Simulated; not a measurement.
Computed with DFT PBE, scalar-relativistic, plane waves, PAW. Settings: cutoff 420 eV, Γ-centred meshes spaced at most about 0.3 Å⁻¹, and about 0.25 Å⁻¹ or finer for metals (2π included), Gaussian smearing. No spin polarisation.

All energies are static (0 K, no zero-point motion).

Compare these two cells of Rb4SrSn, each relaxed at this level.

A.

```yaml
crystal:
  lattice:
    - [6.99509, 0.00000, 0.00000]
    - [-3.49754, 6.05792, 0.00000]
    - [0.00000, 0.00000, 7.82608]
  atoms:
    - { symbol: Rb, position: [0.33333, 0.66667, 0.77180] }
    - { symbol: Rb, position: [0.33333, 0.66667, 0.22820] }
    - { symbol: Rb, position: [0.66667, 0.33333, 0.77180] }
    - { symbol: Rb, position: [0.66667, 0.33333, 0.22820] }
    - { symbol: Sr, position: [0.00000, 0.00000, 0.50000] }
    - { symbol: Sn, position: [0.00000, 0.00000, 0.00000] }
```

B.

```yaml
crystal:
  lattice:
    - [6.36744, 0.00000, 0.00000]
    - [0.00000, 6.36744, 0.00000]
    - [0.00000, 0.00000, 11.46659]
  atoms:
    - { symbol: Rb, position: [0.50000, 0.00000, 0.18138] }
    - { symbol: Rb, position: [0.50000, 0.00000, 0.81861] }
    - { symbol: Rb, position: [0.00000, 0.50000, 0.81861] }
    - { symbol: Rb, position: [0.00000, 0.50000, 0.18138] }
    - { symbol: Sr, position: [0.00000, 0.00000, 0.50000] }
    - { symbol: Sn, position: [0.50000, 0.50000, 0.00000] }
```

Problem. Which would you expect to be lower, and how large is the difference?

Solution. A is lower, by 93 meV/atom. A has space group P6/mmm (No. 191), 55.3 Å³/atom and no gap on its mesh; B has space group P4/mmm (No. 123), 77.5 Å³/atom and no gap. Counting all near atoms (those within 1.25 times the shortest distance at each site; a plus sign parts nearer from farther groups), A has Rb 1+7, Sr 2+12, Sn 2+12 and B has Rb 7, Sr 8, Sn 8. The denser one is the lower, and pressure would at first widen the difference. Even the lower one lies +0.07 eV/atom against the reference forms of the elements (uncorrected), so neither is stable at this level. Both come from invented guesses. Shaken at random and relaxed again, B came back.

Cells without such a test can be saddle points.
